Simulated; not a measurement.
# The Cs atom: r²SCAN0 and r²SCANh beside r²SCAN

How do the levels and moments change when part of the exchange is made exact, and what does it cost? r²SCAN is run first for comparison.

Program: an electronic-structure code. Level of theory: DFT, plane waves (500 eV) with PBE-made PAW files, scalar-relativistic; functionals as named at each step. These are calculated values, not measurements.

## (1) The system as given

Periodic box: 14.0 × 14.4 × 14.8 Å.

Coordinates:

```xyz
1
Lattice="14.0000 0.0000 0.0000 0.0000 14.4000 0.0000 0.0000 0.0000 14.8000" Properties=species:S:1:pos:R:3 pbc="T T T"
Cs    7.0000    7.2000    7.4000
```

## (2) r²SCAN single point

The run with r²SCAN.

File input.yaml:

```yaml
crystal:
  lattice:
    - [14.0, 0.0, 0.0]
    - [0.0, 14.4, 0.0]
    - [0.0, 0.0, 14.8]
  atoms:
    - { symbol: Cs, position: [0.5, 0.5, 0.5], spin: 0.989 }
  symmetry: { detect: false, time_reversal: true }
hamiltonian:
  xc: r2scan
  pseudopotentials:
    kind: paw
    paw:
      Cs: "pseudopotentials/Cs.paw"
basis:
  ecutwfc: 500
  fft_grid_basis: typed
kpoints:
  mp_grid: { grid: [1, 1, 1], shift: [0, 0, 0] }
magnetization:
  spin_polarized: true
scf:
  occupations: { method: fermi_dirac, width: 0.01 }
```

On the command line:

```
$ dft run input.yaml --threads 4 --pin off --max-ram 10240MiB --backend cpu --events-out ev --progress --plain --runs-dir out
```

## (3) r²SCAN0 single point

The run with r²SCAN0.

input.yaml, as its differences from that of step 2:

```diff
@@ -9,3 +9,3 @@
 hamiltonian:
-  xc: r2scan
+  xc: r2scan0
   pseudopotentials:
```

## (4) r²SCANh single point

The run with r²SCANh.

input.yaml, as its differences from that of step 3:

```diff
@@ -9,3 +9,3 @@
 hamiltonian:
-  xc: r2scan0
+  xc: r2scanh
   pseudopotentials:
@@ -23 +23,6 @@
   occupations: { method: fermi_dirac, width: 0.01 }
+output:
+  write_density: true
+  write_potential: true
+  elf: true
+  volumetric_format: npy
```

(Steps that only read results are left out.)

What does the calculation give? Wanted: r²SCAN: gap; r²SCAN: magnetic state; r²SCAN0: gap; r²SCAN0: magnetic state; r²SCANh: gap; r²SCANh: magnetic state; r²SCAN0: above the element's usual form.

The runs gave:

| quantity | value |
| --- | --- |
| r²SCAN: gap | 1.06 eV |
| r²SCAN: magnetic state | total moment 1.00 μB |
| r²SCAN0: gap | 1.56 eV |
| r²SCAN0: magnetic state | total moment 1.00 μB |
| r²SCAN0: SCF cycles, exchange loops | 19, 2 |
| r²SCAN0: CPU time over that of r²SCAN | 0.31 |
| r²SCANh: gap | 1.26 eV |
| r²SCANh: magnetic state | total moment 1.00 μB |
| r²SCANh: SCF cycles, exchange loops | 19, 2 |
| r²SCANh: CPU time over that of r²SCAN | 0.34 |
| r²SCAN0: above the element's usual form (bcc) | 0.61 eV/atom |

In words: The gap goes from 1.06 eV under r²SCAN to 1.56 eV under r²SCAN0. r²SCAN0 took less CPU time than r²SCAN here, which is no rule: the r²SCAN run spent more cycles, searches or output. r²SCANh gives a gap of 1.26 eV. The exchange operator of r²SCAN0 was renewed in 2 outer loops. The atom lies 0.61 eV above the element's usual form under r²SCAN0 (from a run of its own). Absolute energies differ from functional to functional, by eV per atom at times, and say nothing by themselves.

Time and hardware: 3 timed runs behind this took 2.4 to 7.4 min of wall time each, on 4 threads of Intel Xeon Platinum 8375C (Ice Lake). The hosts were shared, and the program was a development build.
